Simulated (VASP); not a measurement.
# C3ClH3 in VASP: relaxation of the atoms with LDA

Aim: the relaxation of the atoms of C3ClH3 with LDA.

All numbers are computed with VASP 6.6.1; they aren't measurements. Logs are shortened: lines on timing, memory, paths and dates and some standing lists are left out, and cuts for length are marked.

### 1 The molecule as given

The cell holds a molecule in a box, 7 atoms: a = 14.544 Å, b = 15.044 Å, c = 15.544 Å, α = 90.00°, β = 90.00°, γ = 90.00°.

### 2 Relaxation of the atoms, LDA

Contents of INCAR:

```
SYSTEM = H3C3Cl
PREC = Accurate
ENCUT = 400
EDIFF = 1E-7
ISMEAR = 0
SIGMA = 0.01
LREAL = .FALSE.
LASPH = .TRUE.
NELM = 100
ALGO = Fast
ISIF = 2
LWAVE = .FALSE.
LCHARG = .FALSE.
GGA = CA
IBRION = 2
NSW = 120
EDIFFG = -0.03
ISYM = 0
```

Contents of KPOINTS:

```
regular mesh
0
G
  1 1 1
  0 0 0
```

Contents of POSCAR:

```
H3C3Cl
1.0
   14.5438257926      0.0000000000      0.0000000000
    0.0000000000     15.0438257926      0.0000000000
    0.0000000000      0.0000000000     15.5438257926
C Cl H
3 1 3
Selective dynamics
Direct
    0.5747489788      0.4197757299      0.5307713943  F F F
    0.5179125635      0.4734946169      0.5107630364  T T T
    0.4525884745      0.5405748450      0.4859251127  T T T
    0.5117268698      0.6403742677      0.4528532701  T T T
    0.6232167316      0.3715712486      0.5486746165  T T T
    0.4083657238      0.5588102153      0.5398024885  T T T
    0.4114406579      0.5186644350      0.4312100815  T T T
```

Potentials or basis: VASP PAW LDA potentials, release 64 (C, Cl, H).

The run is started by

```console
$ cat potpaw_LDA.64/C/POTCAR potpaw_LDA.64/Cl/POTCAR potpaw_LDA.64/H/POTCAR > POTCAR
$ mpirun -np 1 vasp_gam > vasp.out
```

OUTCAR:

```text
SYSTEM = H3C3Cl
   PREC = Accurate
   ENCUT = 400
   EDIFF = 1E-7
   ISMEAR = 0
   LREAL = .FALSE.
   LASPH = .TRUE.
   NELM = 100
   ISIF = 2
   GGA = CA
   IBRION = 2
   NSW = 120
   EDIFFG = -0.03
   ISYM = 0

 ion  position               nearest neighbor table
   1  0.575  0.420  0.531-   5 1.05   2 1.20
   2  0.518  0.473  0.511-   1 1.20   3 1.44
   3  0.453  0.541  0.486-   7 1.09   6 1.09   2 1.44   4 1.81
   4  0.512  0.640  0.453-   3 1.81
   5  0.623  0.372  0.549-   1 1.05
   6  0.408  0.559  0.540-   3 1.09
   7  0.411  0.519  0.431-   3 1.09

IMPORTANT INFORMATION: All symmetrisations will be switched off!
NOSYMM: (Re-)initialisation of all symmetry stuff for point group C_1.

----------------------------------------------------------------------------------------

                                     Primitive cell

  volume of cell :    3400.9080

  direct lattice vectors                    reciprocal lattice vectors
    14.543825793  0.000000000  0.000000000     0.068757699  0.000000000  0.000000000
     0.000000000 15.043825793  0.000000000     0.000000000  0.066472453  0.000000000
     0.000000000  0.000000000 15.543825793     0.000000000  0.000000000  0.064334226

  length of vectors
    14.543825793 15.043825793 15.543825793     0.068757699  0.066472453  0.064334226

  position of ions in fractional coordinates (direct lattice)
     0.574748979  0.419775730  0.530771394
     0.517912563  0.473494617  0.510763036
     0.452588474  0.540574845  0.485925113
     0.511726870  0.640374268  0.452853270
     0.623216732  0.371571249  0.548674617
     0.408365724  0.558810215  0.539802489
     0.411440658  0.518664435  0.431210081

  ion indices of the primitive-cell ions
   primitive index   ion index
                 1           1
                 2           2
                 3           3
                 4           4
                 5           5
                 6           6
                 7           7

----------------------------------------------------------------------------------------

 KPOINTS: regular mesh

Automatic generation of k-mesh.
 Grid dimensions read from file:
 generate k-points for:    1    1    1

 Generating k-lattice:

  Cartesian coordinates                     Fractional coordinates (reciprocal lattice)
     0.068757699  0.000000000  0.000000000     1.000000000  0.000000000  0.000000000
     0.000000000  0.066472453  0.000000000     0.000000000  1.000000000  0.000000000
     0.000000000  0.000000000  0.064334226     0.000000000  0.000000000  1.000000000

  Length of vectors
     0.068757699  0.066472453  0.064334226

  Shift w.r.t. Gamma in fractional coordinates (k-lattice)
     0.000000000  0.000000000  0.000000000

 Subroutine IBZKPT returns following result:
 ===========================================

 Found      1 irreducible k-points:

 Following reciprocal coordinates:
            Coordinates               Weight
  0.000000  0.000000  0.000000      1.000000
   k-points           NKPTS =      1   k-points in BZ     NKDIM =      1   number of bands    NBANDS=     15
   number of dos      NEDOS =    301   number of ions     NIONS =      7
   total plane-waves  NPLWV = ******
   dimension x,y,z NGX =    96 NGY =   98 NGZ =  108
   dimension x,y,z NGXF=   192 NGYF=  196 NGZF=  216
   ions per type =               3   1   3
   NGX,Y,Z   is equivalent  to a cutoff of  10.97, 10.83, 11.55 a.u.
   NGXF,Y,Z  is equivalent  to a cutoff of  21.95, 21.66, 23.10 a.u.
 SYSTEM =  H3C3Cl
   PREC   = accura    normal or accurate (medium, high low for compatibility)
   ISTART =      0    job   : 0-new  1-cont  2-samecut
   ICHARG =      2    charge: 1-file 2-atom 10-const
   ISPIN  =      1    spin polarized calculation?
   LNONCOLLINEAR =      F non collinear calculations
   LSORBIT =      F    spin-orbit coupling
   LASPH  =      T    aspherical Exc in radial PAW
   ENCUT  =  400.0 eV  29.40 Ry    5.42 a.u.  23.72 24.53 25.35*2*pi/ulx,y,z
   NELM   =    100;   NELMIN=  2; NELMDL= -5     # of ELM steps
   EDIFF  = 0.1E-06   stopping-criterion for ELM
   LREAL  =      F    real-space projection
   EDIFFG = -.3E-01   stopping-criterion for IOM
   NSW    =    120    number of steps for IOM
   IBRION =      2    ionic relax: 0-MD 1-quasi-New 2-CG
   NFREE  =      1    steps in history (QN), initial steepest desc. (CG)
   ISIF   =      2    stress and relaxation
   ISYM   =      0    0-nonsym 1-usesym 2-fastsym
   POTIM  = 0.5000    time-step for ionic-motion
   TEBEG  =    0.0;   TEEND  =   0.0 temperature during run
   PSTRESS=    0.0 pullay stress
   NELECT =      22.0000    total number of electrons
   NUPDOWN=      -1.0000    fix difference up-down
   EMIN   =  10.00;   EMAX   =-10.00  energy-range for DOS
   EFERMI =   0.00;   METHOD = LEGACY
   ISMEAR =     0;   SIGMA  =   0.01  broadening in eV -4-tet -1-fermi 0-gaus
   EFERMI_NEDOS =   21; number of points for ismear=-14 and -15
   IALGO  =     68    algorithm
   IMIX   =      4    mixing-type and parameters
     AMIX     =   0.40;   BMIX     =  1.00
     AMIX_MAG =   1.60;   BMIX_MAG =  1.00
  volume/ion in A,a.u.               =     485.84      3278.64
  Fermi-wavevector in a.u.,A,eV,Ry     =   0.305036  0.576434  1.265979  0.093047
  Thomas-Fermi vector in A             =   1.177685
   LORBIT       =      0    0 simple, 1 ext, 2 COOP (PROOUT), +10 PAW based schemes
   GGA     = CA    functional components
   LHFCALC =     F    Hartree Fock is set to
   AEXX    =    0.0000 exact exchange contribution
   IVDW    =     0    specifies the selected vdW correction
   LEPSILON=     F    determine dielectric tensor
   LRPA    =     F    only Hartree local field effects (RPA)
 conjugate gradient relaxation of ions
 non-spin polarized calculation
 RMM-DIIS sequential band-by-band and
 Gauss-broadening in eV      SIGMA  =   0.01
  energy-cutoff  :      400.00
  volume of cell :     3400.91
 maximum number of plane-waves:     30901
 NGX is ok and might be reduce to    96
   NGX = 47   NGY = 49   NGZ = 51

--------------------------------------- Ionic step        1  -------------------------------------------

 number of electron      21.9999999 magnetization

 Free energy of the ion-electron system (eV)
  ---------------------------------------------------
  ext. energy  EPLUGINS =         0.00000000
  ---------------------------------------------------
  free energy    TOTEN  =       -40.46896875 eV

  energy without entropy =      -40.46896875  energy(sigma->0) =      -40.46896875

------------------------ aborting loop because EDIFF is reached ----------------------------------------

  FORCE on cell =-STRESS in cart. coord.  units (eV):
  Direction    XX          YY          ZZ          XY          YZ          ZX
  --------------------------------------------------------------------------------------
  -------------------------------------------------------------------------------------
  Total        0.2490690     -0.0930645     -0.1832771     -1.1250170     -0.0768112      0.4161327
  in kB        0.1173371     -0.0438429     -0.0863424     -0.5299987     -0.0361860      0.1960413
  external PRESSURE =      -0.0042827 kB  Pullay stress =       0.0000000 kB
[... 104 lines left out ...]
  FREE ENERGIE OF THE ION-ELECTRON SYSTEM (eV)
  ---------------------------------------------------
  free  energy   TOTEN  =       -40.4877761911 eV

  energy  without entropy=      -40.4877761911  energy(sigma->0) =      -40.48777619

[... ionic steps 4 to 23 ...]

--------------------------------------- Ionic step       24  -------------------------------------------

 number of electron      21.9999998 magnetization

------------------------ aborting loop because EDIFF is reached ----------------------------------------

  FORCE on cell =-STRESS in cart. coord.  units (eV):
  Direction    XX          YY          ZZ          XY          YZ          ZX
  --------------------------------------------------------------------------------------
  -------------------------------------------------------------------------------------
  Total       -0.6600231     -0.6135822     -0.6337280      0.0371780     -0.0055778     -0.0122406
  in kB       -0.3109387     -0.2890603     -0.2985511      0.0175146     -0.0026277     -0.0057666
  external PRESSURE =      -0.2995167 kB  Pullay stress =       0.0000000 kB
[... 67 lines left out ...]
  energy  without entropy=      -40.4999573594  energy(sigma->0) =      -40.49995736

--------------------------------------- Ionic step       26  -------------------------------------------

 number of electron      21.9999998 magnetization

 Free energy of the ion-electron system (eV)
  ---------------------------------------------------
  ext. energy  EPLUGINS =         0.00000000
  ---------------------------------------------------
  free energy    TOTEN  =       -40.50001251 eV

  energy without entropy =      -40.50001251  energy(sigma->0) =      -40.50001251

 E-fermi :  -6.8327     XC(G=0):  -0.4180

 val. band max:       -6.8848091723   @ k =   0.0000   0.0000   0.0000
 cond. band min:      -1.6207721936   @ k =   0.0000   0.0000   0.0000
 fundamental gap:      5.2640369787
 Fermi energy:        -6.8327358698

 k-point     1 :       0.0000    0.0000    0.0000
  band No.  band energies     occupation
      1     -21.8194      2.00000
      2     -19.0099      2.00000
      3     -17.1481      2.00000
      4     -13.3461      2.00000
      5     -12.0889      2.00000
      6     -11.7475      2.00000
      7     -11.0481      2.00000
      8      -7.5945      2.00000
      9      -7.5195      2.00000
     10      -7.0854      2.00000
     11      -6.8848      2.00000
     12      -1.6208      0.00000
     13      -0.5879      0.00000
     14      -0.5428      0.00000
     15       0.0829      0.00000
[... 32 lines left out ...]
  FREE ENERGIE OF THE ION-ELECTRON SYSTEM (eV)
  ---------------------------------------------------
  free  energy   TOTEN  =       -40.5000125138 eV

  energy  without entropy=      -40.5000125138  energy(sigma->0) =      -40.50001251

 reached required accuracy - stopping structural energy minimisation
```

It took 17 min on 1 thread of Intel Xeon Platinum 8488C (Sapphire Rapids), shared host; peak memory 1.4 GiB.

Results:

- Free energy: -40.5000 eV
- Energy gained by relaxing: 4.4 meV/atom
- Ionic steps: 26
- Gap between the frontier levels: 5.26 eV

Step by step:
| step | energy change (eV) | largest force (eV/Å) | pressure (GPa) |
| --- | --- | --- | --- |
| 1 | 0.0000 | 1.0326 | 0.00 |
| 2 | 0.1847 | 6.5327 | -0.06 |
| 3 | -0.0188 | 0.9468 | -0.02 |
| 4 | -0.0010 | 2.3064 | -0.02 |
| 5 | -0.0262 | 0.2250 | -0.02 |
| 6 | -0.0272 | 0.1731 | -0.02 |
| 7 | -0.0272 | 0.1838 | -0.02 |
| 8 | -0.0279 | 0.2586 | -0.02 |
| 9 | -0.0281 | 0.3295 | -0.02 |
| 10 | -0.0283 | 0.2763 | -0.02 |
| 11 | -0.0287 | 0.1199 | -0.02 |
| 12 | -0.0288 | 0.1247 | -0.02 |
| 13 | -0.0289 | 0.1172 | -0.02 |
| 14 | -0.0292 | 0.0951 | -0.02 |
| 15 | -0.0296 | 0.0666 | -0.02 |
| 16 | -0.0297 | 0.0839 | -0.03 |
| 17 | -0.0298 | 0.0700 | -0.03 |
| 18 | -0.0301 | 0.0736 | -0.03 |
| 19 | -0.0301 | 0.1522 | -0.03 |
| 20 | -0.0303 | 0.0978 | -0.03 |
| 21 | -0.0303 | 0.1099 | -0.03 |
| 22 | -0.0305 | 0.0883 | -0.03 |
| 23 | -0.0307 | 0.0982 | -0.03 |
| 24 | -0.0309 | 0.0768 | -0.03 |
| 25 | -0.0310 | 0.0487 | -0.03 |
| 26 | -0.0310 | 0.0333 | -0.03 |

Final structure:
```yaml
crystal:
  lattice:
    - [14.54383, 0.00000, 0.00000]
    - [0.00000, 15.04383, 0.00000]
    - [0.00000, 0.00000, 15.54383]
  atoms:
    - { symbol: C, position: [0.57475, 0.41978, 0.53077] }
    - { symbol: C, position: [0.51938, 0.47540, 0.51015] }
    - { symbol: C, position: [0.45406, 0.54178, 0.48554] }
    - { symbol: Cl, position: [0.50818, 0.64243, 0.45202] }
    - { symbol: H, position: [0.62456, 0.37050, 0.54906] }
    - { symbol: H, position: [0.40818, 0.55936, 0.53939] }
    - { symbol: H, position: [0.41124, 0.51937, 0.43120] }
```

Levels at points of the mesh, in eV from the valence-band top:
| k point | band 9 | band 10 | band 11 | band 12 | band 13 | band 14 |
| --- | --- | --- | --- | --- | --- | --- |
| (0.00, 0.00, 0.00) | -0.63 | -0.20 | 0.00 | 5.26 | 6.30 | 6.34 |

Caveat: the cutoff is under 1.25 times the usual one of these potentials, so pressure, stress and relaxed cells hold a basis-set (Pulay) error; the standard files for N, O and F lose accuracy on very short bonds.
